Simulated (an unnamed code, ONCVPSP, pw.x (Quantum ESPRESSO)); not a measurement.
# Equation-of-state test of one ONCV potential (lithium)

ONCVPSP 4.0.1 input, shortened (lines: element, Z, core and valence counts, functional; n l f; lmax; l rc ep ncon nbas qcut; lloc lpopt rc5 dvloc0; l nproj debl; icmod fcfact rcfact), PBEsol, scalar-relativistic:

```
  Li 3.00    1    1  -116133      upf
    1    0    2.00
    2    0    1.00
    2
    0    3.35    0.00    4    7    2.50
    1    2.85    0.14    4    8    2.40
    2    3.15    0.05    3    7    3.30
    4    4    2.55   -1.00
    0    1    0.90
    1    2    2.20
    2    2    3.30
    0    0.00    0.00
```

In the p channel the program set the typed energies aside and used 0.050, 2.250 Ha.

Atomic tests: cutoffs needed: 1.6 Ha and 2.5 Ha (the cutoffs (Ha) at which the residual kinetic energy of the hardest occupied pseudo-wave falls to 1 and 0.1 mHa per electron) The cutoffs count occupied waves only; projector 2 of the p channel, the hardest unoccupied one, needs 26 Ha at the loose tolerance.; ghost test: no bound ghost flagged; GHOST(+) flagged for d at 325.6 eV, d at 508.0 eV; configuration tests: 1 of 2 tests not solved or not reliable.

Crystal test: fcc Li in pw.x 7.5, no spin, 13³ k-points, Fermi–Dirac smearing 0.01 Ry, cutoffs 35/140 Ry. The reference is all-electron LAPW (unnamed code) with the same functional, mesh and smearing; V0 and B0 come from Birch–Murnaghan fits to the pressures at five volumes. Errors are pseudo minus all-electron; Δ is the rms difference of the E(V) curves that follow from these fits, minima aligned, over ±6 % about the mean V0. Mesh and smearing are coarse, so the numbers serve the comparison and aren't converged zero-temperature values; the lattice is a test structure that the element need not adopt.

All-electron: a0 = 4.327 Å (V0 = 20.25 Å³/atom), B0 = 13.5 GPa.

Q: How far does the potential miss the all-electron equation of state?

A: mean pressure error (GPa): -0.71. The pressure does not cross zero within the volumes sampled, so no fit is given. The largest radius (3.35 bohr) exceeds half the bond length (2.89 bohr), so the spheres overlap, which is one possible source of error among others. This is a poor potential for the solid. Atomic configuration tests: 1 of 2 tests not solved or not reliable.

```tsv
V (Å³/atom)	P all-electron (GPa)	P pseudo (GPa)
19.310	0.70	-0.14
19.818	0.30	-0.46
20.326	-0.05	-0.75
20.834	-0.37	-1.01
21.342	-0.65	-1.24
```

Q: At the middle volume, how do free energy and pressure move when the wave cutoff is lowered (ecutrho kept at four times it)?

A:

```json
{"cutoff (Ry)": "16", "shift of F (meV/atom)": "+3.0", "shift of P (GPa)": "-0.01"}
{"cutoff (Ry)": "21", "shift of F (meV/atom)": "+2.1", "shift of P (GPa)": "+0.01"}
{"cutoff (Ry)": "28", "shift of F (meV/atom)": "+0.3", "shift of P (GPa)": "-0.01"}
```

Input at the middle volume:

```
&control
  calculation='scf', prefix='x', pseudo_dir='./', outdir='./tmp', tstress=.true., disk_io='none'
/
&system
  ibrav=0, nat=1, ntyp=1, ecutwfc=35, ecutrho=140, nbnd=7,
  occupations='smearing', smearing='fd', degauss=0.01
/
&electrons
  conv_thr=1e-09, mixing_beta=0.4, electron_maxstep=70
/
ATOMIC_SPECIES
Li 1.0 Li.UPF
CELL_PARAMETERS angstrom
  0.00000000 2.16607742 2.16607742
  2.16607742 0.00000000 2.16607742
  2.16607742 2.16607742 0.00000000
ATOMIC_POSITIONS crystal
Li 0.0000 0.0000 0.0000
K_POINTS automatic
13 13 13 0 0 0
```

```bash
pw.x < Li.scf.in > Li.scf.out
```

Lines of the output:

```
Message from routine setup:
     using ibrav=0 with symmetry is DISCOURAGED, use correct ibrav instead
     lattice parameter (alat)  =       5.7888  a.u.
     unit-cell volume          =     137.1666 (a.u.)^3
     number of electrons       =         1.00
     number of Kohn-Sham states=            7
     kinetic-energy cutoff     =      35.0000  Ry
     charge density cutoff     =     140.0000  Ry
     scf convergence threshold =      1.0E-09
     Exchange-correlation= PBESOL
     number of k points=    84  Fermi-Dirac smearing, width (Ry)=  0.0100
     iteration #  1     ecut=    35.00 Ry     beta= 0.40
     total energy              =      -0.52343856 Ry
     estimated scf accuracy    <       0.00029127 Ry
     iteration #  2     ecut=    35.00 Ry     beta= 0.40
     total energy              =      -0.52371230 Ry
     estimated scf accuracy    <       0.00010789 Ry
     iteration #  3     ecut=    35.00 Ry     beta= 0.40
     total energy              =      -0.52374707 Ry
     estimated scf accuracy    <       0.00000036 Ry
     iteration #  4     ecut=    35.00 Ry     beta= 0.40
     total energy              =      -0.52375432 Ry
     estimated scf accuracy    <       0.00000077 Ry
     iteration #  5     ecut=    35.00 Ry     beta= 0.40
     total energy              =      -0.52375557 Ry
     estimated scf accuracy    <          7.6E-09 Ry
     iteration #  6     ecut=    35.00 Ry     beta= 0.40
     the Fermi energy is     0.4352 ev
!    total energy              =      -0.52375560 Ry
     estimated scf accuracy    <          1.4E-10 Ry
     smearing contrib. (-TS)   =      -0.00230726 Ry
     The total energy is F=E-TS. E is the sum of the following terms:
     one-electron contribution =       0.39738395 Ry
     hartree contribution      =       0.00115756 Ry
     xc contribution           =      -0.35994413 Ry
     ewald contribution        =      -0.56004572 Ry
     convergence has been achieved in   6 iterations
          total   stress  (Ry/bohr**3)                   (kbar)     P=       -7.49
     Message from routine punch:
     Nothing written, as per user request (disk_io='none')
```

The 8 pw.x runs together took about 32 s on one core of a shared server CPU.
